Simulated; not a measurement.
How much do the gradients of FeP depend on the method?

Cell: a structure deposited in the COD, its atoms then relaxed with PBE in this cell.

```
Fe P
1.0
     5.18700    0.00000    0.00000
     0.00000    3.09300    0.00000
     0.00000    0.00000    5.79300
Fe P
4 4
Direct
  0.00119 0.75000 0.20190
  0.99881 0.25000 0.79810
  0.49881 0.25000 0.70190
  0.50119 0.75000 0.29810
  0.80812 0.75000 0.56833
  0.19188 0.25000 0.43167
  0.69188 0.25000 0.06833
  0.30812 0.75000 0.93167
```

Sites (sets of like atoms) are named by element and the number of their first atom in this list.

First run. All values are calculated (DFT, PBE, plane waves and PAW, scalar-relativistic, collinear spin, 420 eV cutoff, Γ-centred 9×15×8 k-points, Fermi–Dirac smearing 0.05 eV), not measured. Start moments as typed (μB): 5 -5 5 -5 0 0 0 0 by atom. The program fits them to the shells of the files, so those used differ somewhat.

| site | atom | V_zz (10²¹ V/m²) | η | m (μB) |
| --- | --- | --- | --- | --- |
| Fe | 1 | 3.77 | 0.79 | 0.70 |
| P | 5 | -4.89 | 0.36 | 0.00 |

Second run. The same atoms and settings, except that a Hubbard term is added (U = 4.0 eV on Fe d).

**Question.** What does the second run give?

**Answer.** 

| site | atom | V_zz | η | change of V_zz | m (μB) |
| --- | --- | --- | --- | --- | --- |
| Fe | 1 | -3.69 | 0.38 | – | 1.79 |
| P | 5 | -4.82 | 0.08 | +0.07 | 0.01 |

The largest change of V_zz along a kept axis is on P, from -4.89 to -4.82. The whole tensor moves most on Fe, by 2.53 along its most changed direction. In per cent, |V_zz| changes by -1 on P (all sites that start above 2, bar those whose gradient vanishes or changes sign or whose main axis turns by over 40°). On P V_xx and V_yy change places (or their axes turn by over 50°), so the two values of η hide a larger change. On Fe the largest principal value lies along another axis in the second run, so the two V_zz can't be compared directly. The absolute magnetisation of the cell goes from 3.1 to 8.2 μB. Isomer shifts (Fe against α-Fe, from the density at the nucleus and a line fitted to measured compounds for each functional; the lines scatter by about 0.1 mm/s, so smaller changes between functionals mean little): Fe 0.34 → 0.44 mm/s.

With no gap above 0.1 eV, as in a metal, the gradients converge slowly in k; expect changes of a tenth or more on a denser mesh. With these PAW files V_zz is typically within 2 to 3 % of all-electron values, but misses above 10 % occur on Fe. Semilocal functionals make gaps too small and can close them, so the real compound need not be a metal. The run lost most of its start moments on Fe; a state with other moments may lie lower.
For the first run: At this cell the principal stresses reach 5 GPa in size with PBE, which can matter for small gradients. The magnetic order is the one that the run reached from its start moments, not necessarily the measured one (the real compound may not order at all).
For the second run: At this cell the PBE+U pressure is 11 GPa, so with PBE+U the cell would grow if it were relaxed. The entry's cell may itself be off. The largest force is 0.4 eV/Å, so the atoms aren't at the calculated equilibrium and relaxing them would move these values. The magnetic order is the one that the run reached from its start moments, not necessarily the measured one.

Time and hardware: of two timed runs behind this (inputs of 8 atoms), the shorter took 57 s of wall time and the longer 7 min, on 4 threads of Intel Xeon 6975P-C (Granite Rapids). Launch command: `dft run input.yaml --threads 4 --pin off --max-ram 8192MiB --backend cpu --events-out ev --progress --plain --runs-dir out`. The hosts were shared, so the times are rough. The program was a development build.
